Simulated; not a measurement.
**SiS2: a single-point run**

Aim: a sound single-point run of SiS2. The structure is shown as the input types it. The cell is built on a prototype (CdI2 type) and needn't be the phase found in nature.

Computed with an electronic-structure code (density functional or hybrid calculation with the settings of its input, plane waves, unless a step's input says otherwise).

3 further runs of the same task are left out: 1 for a known fault of the program, 2 that didn't finish.

## 1. Starting point

Symmetry: P-3m1, No. 164, trigonal system. The conventional cell has a = 3.281 Å, b = 3.281 Å, c = 5.893 Å, α = 90.00°, β = 90.00°, γ = 120.00°. Around Si (site symmetry -3m) lie 6 S at 2.31 Å. Around S (site symmetry 3m) lie 3 Si at 2.31 Å.

As a file:

```
Si S
1.0
     3.28114    0.00000    0.00000
    -1.64057    2.84155    0.00000
     0.00000    0.00000    5.89254
Si S
1 2
Direct
  0.00000 0.00000 0.00000
  0.33333 0.66667 0.22289
  0.66667 0.33333 0.77711
```

## 2. Running it

input.yaml

```yaml
crystal:
  lattice:
    - [3.2811377179, 0.0, 0.0]
    - [-1.6405688589, 2.841548617, 0.0]
    - [0.0, 0.0, 5.8925371355]
  atoms:
    - { symbol: Si, position: [0.0, 0.0, 0.0] }
    - { symbol: S, position: [0.3333333333, 0.6666666667, 0.2228893843] }
    - { symbol: S, position: [0.6666666667, 0.3333333333, 0.7771106157] }
kpoints:
  mp_grid: { grid: [6, 6, 4] }
hamiltonian:
  xc: r2scan
scf:
  occupations: { method: cold, width: 1.5 }
  n_extra_bands: 4
output:
  forces: true
  stress: true
  eigenvalues: true
```

Command:

```sh
$ dft run input.yaml --threads 4 --pin off --max-ram 3686MiB --backend cpu --events-out ev --progress --plain --runs-dir out
```

What happens when this is run?

This run ends as converged. Convergence says nothing about whether the input makes sense.

In the input, scf.occupations.width is 1.5. A smearing this wide moves electrons out of filled levels into empty ones.

To check: set scf.occupations.width to 0.2.

Of two timed runs behind this (inputs of 3 atoms), the shorter took 0.85 s of wall time and the longer 0.86 s, on 4 threads of Arm Neoverse V2. The hosts were shared, and the program was a development build.
